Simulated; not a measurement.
Method: DFT PBE, scalar-relativistic, plane waves, PAW. Cutoff 420 eV, Γ-centred meshes of about 0.25 Å⁻¹ or finer for metals and 0.3 Å⁻¹ for insulators (2π included), Gaussian smearing. No spin polarisation.

These are static total energies at zero pressure.

Two relaxed structures of B3Ru5:

1.

```
B Ru
1.0
     2.83022    0.00000    0.00000
    -1.41511    2.45104    0.00000
     0.00000    0.00000   12.82827
B Ru
3 5
Direct
  0.00000 0.00000 0.72645
  0.00000 0.00000 0.50000
  0.00000 0.00000 0.27355
  0.66667 0.33333 0.83419
  0.66667 0.33333 0.38814
  0.66667 0.33333 0.61186
  0.66667 0.33333 0.16581
  0.00000 0.00000 0.00000
```

2.

```
B Ru
1.0
     6.30375    0.00000    0.00000
    -3.15187    5.45920    0.00000
     0.00000    0.00000    5.10746
B Ru
6 10
Cartesian
  -1.8860 3.2666 1.2769
  3.7719 0.0000 1.2769
  1.2659 2.1926 1.2769
  2.5318 0.0000 3.8306
  1.8860 3.2666 3.8306
  -1.2659 2.1926 3.8306
  2.3855 4.1318 1.2769
  1.5328 0.0000 1.2769
  -0.7664 1.3274 1.2769
  3.1519 1.8197 2.5537
  3.1519 1.8197 0.0000
  0.0000 3.6395 0.0000
  0.0000 3.6395 2.5537
  -2.3855 4.1318 3.8306
  4.7710 0.0000 3.8306
  0.7664 1.3274 3.8306
```

**Question.** Which form is favoured at zero pressure, and by what margin per atom?

**Answer.** Cell 1 is lower, by 125 meV/atom. Cell 1 has space group P-6m2 (No. 187), 11.1 Å³/atom and no gap on its mesh; cell 2 has space group P6_3/mcm (No. 193), 11.0 Å³/atom and no gap. Counting B atoms around Ru (those within 1.25 times the shortest such distance or 1.15 times the sum of covalent radii; a plus sign parts nearer from farther groups; the shortest distance is added where it is long for a bond; a slash parts the counts of unlike sites), cell 1 has Ru 2 from 3.5 Å/3/6 and cell 2 has Ru 3+2/6. In cell 1, B on a site of symmetry 3m is surrounded by 6 Ru at 2.14–2.20 Å; around B on a site of symmetry -6m2 lie 6 Ru at 2.17 Å; Ru on a site of symmetry 3m has 3 B at 2.14 Å and 9 Ru at 2.68–2.83 Å; 2 more sites not described. In cell 2, B has 7 Ru at 2.21–2.31 Å; Ru on a site of symmetry m2m has 3 B at 2.21–2.24 Å, 6 Ru at 2.65–2.75 Å and 2 B at 2.74 Å; Ru on a site of symmetry 32 is surrounded by 6 B at 2.31 Å, 2 Ru at 2.55 Å and 6 Ru at 2.75 Å. Both come from trial cells of a structure search.

Trial moments fell under 0.15 μB along the way in P-6m2 and P6_3/mcm; another start might hold them. With atoms moved at random, cell 1 came back. Cell 2 had no clear such test and can be a saddle point.

Wall-clock times, where recorded: PBE single point (2 runs, 8 to 16 atoms), 25 to 52 s each on one thread; PBE cell relaxation (2 runs, 8 to 16 atoms), 1.9 to 3 min each on one thread; PBE phonon run, 29 min on 3 threads. They ran on Intel Xeon at 2.7 GHz. Launch command of the longest: `dft run input.yaml --threads 3 --pin off --max-ram 7680MiB --backend cpu --events-out ev --progress --plain --runs-dir out`. This isn't a like-for-like benchmark. The hosts were shared, so the times are rough. The program was a development build.
